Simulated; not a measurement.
# Energy ranking of SnPb2O3 structures

Method: DFT PBE, scalar-relativistic, plane waves, PAW. All cells share a 420 eV cutoff and Γ-centred k meshes spaced at most about 0.3 Å⁻¹ (about 0.25 or finer for metals, 2π included). No spin polarisation.

Formation energies are uncorrected and refer to the elements' standard structures at the same level (O₂ as a molecule). The references include grey tin.

All energies are static (0 K, no zero-point motion). Larger cells and other orderings weren't all tried, so the list isn't exhaustive. No dispersion correction is applied, so the spacing and binding between layers, chains or molecules are poorly described (P4mm at 21.3 Å³/atom, P4/nmm at 21.7 Å³/atom, P-4m2, P4mm at 22.5 Å³/atom), and this can change margins and order among such cells. These runs have no spin–orbit coupling, which can matter for Pb. Kohn–Sham gaps at this level usually fall short of measured ones. The missing spin–orbit coupling can work the other way here. The zero gap of P6/mmm may come from the functional, which often closes small gaps.

Invented guesses were relaxed alike, and ends that match in structure were merged. ΔE counts from the first row. Coordination counts O atoms around Pb and Sn (those within 1.25 times the shortest such distance or 1.15 times the sum of covalent radii, 1.27 where that leaves under three; a plus sign parts nearer from farther groups; the shortest distance is added where it exceeds 1.18 times the sum of covalent radii; a slash parts the counts of unlike sites). The ends were matched against large subsets of the Crystallography Open Database and the Materials Project, so a missing match doesn't prove that a structure is unreported.

```tsv
#	reached from	type and space group	atoms	Å³/atom	coordination	ΔE (meV/atom)	gap on mesh (eV)	in databases	checks
1	Pb/Sn ordered on a cell of PbO	P4mm (No. 99)	12	21.3	Sn 4, Pb 4	0	1.26	no match	-
2	Pb/Sn ordered on a cell of PbO	P4/nmm (No. 129)	12	21.7	Sn 4, Pb 4	7	1.22	no match	phonons real on a 2×2×1 q mesh, imaginary between its points (to 33i cm⁻¹, which can come from the interpolation)
3	Pb/Sn ordered on a cell of SnO	P4/nmm (No. 129)	12	21.7	Sn 4, Pb 4	9	1.13	no match	phonons real on a 2×2×1 q mesh, imaginary between its points (to 34i cm⁻¹, which can come from the interpolation)
4	Ti2CuSb3 type (P-4m2)	P-4m2 (No. 115)	6	19.6	Sn 4 from 2.5 Å, Pb 1+4	268	0.16	no match	-
5	Li3SmBi2 type (P-3m1)	P-3m1 (No. 164)	6	17.7	Sn 6 from 2.6 Å, Pb 6 from 2.6 Å	279	0.14	no match	-
6	Zr2As3S type (P4mm)	P4mm (No. 99)	6	22.5	Sn 4 from 2.7 Å, Pb 4	377	0.77	no match	-
7	NdSi2Rh3 type (P6/mmm)	P6/mmm (No. 191)	6	19.0	Sn 12 from 3.6 Å, Pb 6	723	0.00	no match	-
8	random cell	P-6m2 (No. 187)	6	31.4	Sn 2, Pb 3 from 2.9 Å/2+3	1135	0.00	no match	-
```

The lowest: Space group P4mm (No. 99), tetragonal, a = 3.984 Å, c = 16.131 Å. Sn on its first site is surrounded by 4 O at 2.26 Å; around Sn on its second site lie 4 O at 2.26 Å; Pb on its first site is surrounded by 4 O at 2.32 Å; Pb on its second site is surrounded by 4 O at 2.36 Å; around O on its first site lie 2 Sn at 2.26 Å, 2 Pb at 2.36 Å and 4 O at 2.82 Å; 4 more sites not described. Its energy over the elements is −1.150 eV/atom. It lies below the elements, which doesn't yet make it stable against other compounds or structures. An observed structure of this formula, if there is one, may be missing.

```
CELL_PARAMETERS angstrom
3.98367 0.00000 0.00000
0.00000 3.98367 0.00000
0.00000 0.00000 16.13081
ATOMIC_POSITIONS crystal
Sn 0.50000 0.50000 0.07414
Sn 0.50000 0.50000 0.40197
Pb 0.50000 0.50000 0.73751
Pb 0.00000 0.00000 0.25709
Pb 0.00000 0.00000 0.58648
Pb 0.00000 0.00000 0.92923
O 0.50000 0.00000 0.00736
O 0.50000 0.00000 0.33525
O 0.50000 0.00000 0.66418
O 0.00000 0.50000 0.00736
O 0.00000 0.50000 0.33525
O 0.00000 0.50000 0.66418
```

The second: Space group P4/nmm (No. 129), tetragonal, a = 3.985 Å, c = 16.391 Å. Sn is surrounded by 4 O at 2.28 Å; Pb on its first site is surrounded by 4 O at 2.34 Å; around Pb on its second site lie 4 O at 2.33 Å; around O on a site of symmetry 2mm lie 2 Sn at 2.28 Å, 2 Pb at 2.34 Å and 4 O at 2.82 Å; 1 more site not described. Counting O atoms around Pb and Sn, the first and the second both have Sn 4, Pb 4. Shaken at random and relaxed again, row 2 came back. Shaken at random and relaxed again, row 3 came back. Cells without such a test can be saddle points.

```cif
data_structure
_symmetry_space_group_name_H-M 'P4/nmm:1'
_symmetry_Int_Tables_number 129
_cell_length_a 3.9854
_cell_length_b 3.9854
_cell_length_c 16.3907
_cell_angle_alpha 90.000
_cell_angle_beta 90.000
_cell_angle_gamma 90.000
_cell_volume 260.34
loop_
_atom_site_label
_atom_site_type_symbol
_atom_site_symmetry_multiplicity
_atom_site_Wyckoff_symbol
_atom_site_fract_x
_atom_site_fract_y
_atom_site_fract_z
_atom_site_occupancy
Sn1 Sn 2 c 0.50000 0.00000 0.91636 1
Pb1 Pb 2 c 0.50000 0.00000 0.22628 1
Pb2 Pb 2 c 0.50000 0.00000 0.57425 1
O1 O 4 f 0.50000 0.50000 0.84831 1
O2 O 2 b 0.50000 0.50000 0.50000 1
```

Some types were kept out of the candidates beforehand, so the set may lack a known form.
